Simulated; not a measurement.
System: CsMnF₃, 5 atoms in the cell.

```
CELL_PARAMETERS angstrom
4.39774 0.00288 -0.00942
0.00288 4.48460 -0.06400
-0.00942 -0.06400 4.34097
ATOMIC_POSITIONS crystal
Mn 0.94585 0.44468 0.08795
Cs 0.43964 0.96439 0.58480
F 0.44762 0.44103 0.06253
F 0.95702 0.95147 0.09631
F 0.94120 0.46720 0.61526
```

All numbers below come from PBE+U, plane waves, PAW datasets (generated soft set 1) (development build).

Cutoff 420 eV; k-mesh 2×2×2 Γ-centred; Fermi–Dirac smearing of 0.15 eV; starting moments Mn1 5 μB; no spin–orbit coupling; U(eff) = 4 eV on Mn d (Dudarev, all-electron orthogonalised atomic projectors).

(1) How large is the gap on this mesh, is it direct, and where do the band edges lie (fractions of the reciprocal vectors of this cell)?

(2) List the levels near the gap for spin up at (0.000, 0.000, 0.000), (0.000, 0.000, -0.500), (0.000, -0.500, 0.000), (-0.500, 0.000, 0.000), (-0.500, -0.500, -0.500), in eV from the top of the valence band (v1 is the highest filled band, c1 the lowest empty one).

(3) List the levels near the gap for spin down at (0.000, 0.000, 0.000), (0.000, 0.000, -0.500), (0.000, -0.500, 0.000), (-0.500, 0.000, 0.000), (-0.500, -0.500, -0.500), in eV from the top of the valence band (v1 is the highest filled band, c1 the lowest empty one).

## Answers

(1) 3.24 eV, indirect from (-0.500, -0.500, -0.500) to (0.000, 0.000, 0.000); the smallest direct gap is 5.45 eV.

(2) 
```tsv
k	v4	v3	v2	v1	c1	c2	c3
(0.000, 0.000, 0.000)	-2.61	-2.33	-2.29	-2.21	3.24	6.34	6.46
(0.000, 0.000, -0.500)	-2.66	-1.94	-1.94	-1.24	5.82	6.77	7.38
(0.000, -0.500, 0.000)	-2.68	-1.97	-1.95	-1.30	5.71	6.60	7.15
(-0.500, 0.000, 0.000)	-2.54	-1.98	-1.96	-1.25	5.78	6.64	7.29
(-0.500, -0.500, -0.500)	-1.66	-1.65	-0.23	0.00	6.11	6.23	6.26
```

(3) 
```
                       k     v4     v3     v2     v1    c1    c2    c3
   (0.000, 0.000, 0.000)  -2.67  -2.35  -2.26  -2.21  4.21  4.89  4.93
  (0.000, 0.000, -0.500)  -2.75  -2.74  -2.67  -2.64  4.99  5.30  5.34
  (0.000, -0.500, 0.000)  -2.72  -2.71  -2.51  -2.47  5.00  5.27  5.27
  (-0.500, 0.000, 0.000)  -2.79  -2.62  -2.60  -2.55  5.00  5.26  5.31
(-0.500, -0.500, -0.500)  -2.49  -2.30  -2.25  -2.24  5.50  5.52  5.55
```

The k-mesh is coarse, so these values belong to this mesh and can lie far from the converged ones. A gap read on the mesh is an upper bound of this method's gap, since the mesh can miss a band edge. The cell is a model and need not be the structure known for this compound. Spin–orbit coupling is left out; with heavy elements it can shift the gap and split levels by tenths of an eV. With open shells the self-consistent state may not be the lowest one. Semilocal functionals give gaps that mostly lie well below measured ones.
